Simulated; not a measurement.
Computed with an electronic-structure code, DFT PBE, scalar-relativistic, plane waves, PAW. All cells share a 420 eV cutoff and Γ-centred k meshes spaced at most about 0.3 Å⁻¹ (about 0.25 or finer for metals, 2π included). No spin polarisation.

Each guess is relaxed in cell and atoms at zero pressure, on a coarse mesh first where it starts far from rest and then on a converged one. The steps can't lower the symmetry of the start, but it can rise. Energies are static (0 K, no zero-point motion).

Two unrelaxed guesses for La3O:

A.

```yaml
crystal:
  lattice:
    - [4.55873, 0.00000, 0.00000]
    - [0.00000, 4.55873, 0.00000]
    - [0.00000, 0.00000, 4.55873]
  atoms:
    - { symbol: La, position: [0.00000, 0.50000, 0.50000] }
    - { symbol: La, position: [0.50000, 0.50000, 0.00000] }
    - { symbol: La, position: [0.50000, 0.00000, 0.50000] }
    - { symbol: O, position: [0.00000, 0.00000, 0.00000] }
```

B.

```yaml
crystal:
  lattice:
    - [6.85845, 0.00000, 0.00000]
    - [-3.42922, 5.93959, 0.00000]
    - [0.00000, 0.00000, 6.67727]
  atoms:
    - { symbol: La, position: [0.26000, 0.00000, 0.25000] }
    - { symbol: La, position: [0.26000, 0.26000, 0.75000] }
    - { symbol: La, position: [0.00000, 0.26000, 0.25000] }
    - { symbol: La, position: [0.74000, 0.00000, 0.75000] }
    - { symbol: La, position: [0.74000, 0.74000, 0.25000] }
    - { symbol: La, position: [0.00000, 0.74000, 0.75000] }
    - { symbol: O, position: [0.00000, 0.00000, 0.00000] }
    - { symbol: O, position: [0.00000, 0.00000, 0.50000] }
```

**Question.** Do they relax into the same structure? If not, which is lower?

**Answer.** No. B ends lower, by 1.14 eV/atom. A: Pm-3m at 23.7 Å³/atom → Pm-3m at 24.4 Å³/atom; B: P6_3/mcm at 34.0 Å³/atom → P6_3/mcm at 28.9 Å³/atom. Counting La atoms around O (those within 1.25 times the shortest such distance or 1.15 times the sum of covalent radii; the shortest distance is added where it is long for a bond), the end of A has O 12 from 3.3 Å and the end of B has O 6. End of A. Conventional cell: a = 4.607 Å. Around La lie 4 O at 3.26 Å and 8 La at 3.26 Å; around O lie 12 La at 3.26 Å. End of B. Conventional cell: a = 6.744 Å, c = 5.876 Å. La is surrounded by 2 O at 2.57 Å and 12 La at 3.62–4.01 Å; around O lie 6 La at 2.57 Å and 2 O at 2.94 Å.

Ends held by symmetry can be saddle points. In Pm-3m an odd number of electrons in the primitive cell allows no gap without spin; a larger cell or a magnetic state could open one. A magnetic state wasn't ruled out in cells without spin, among them Pm-3m.
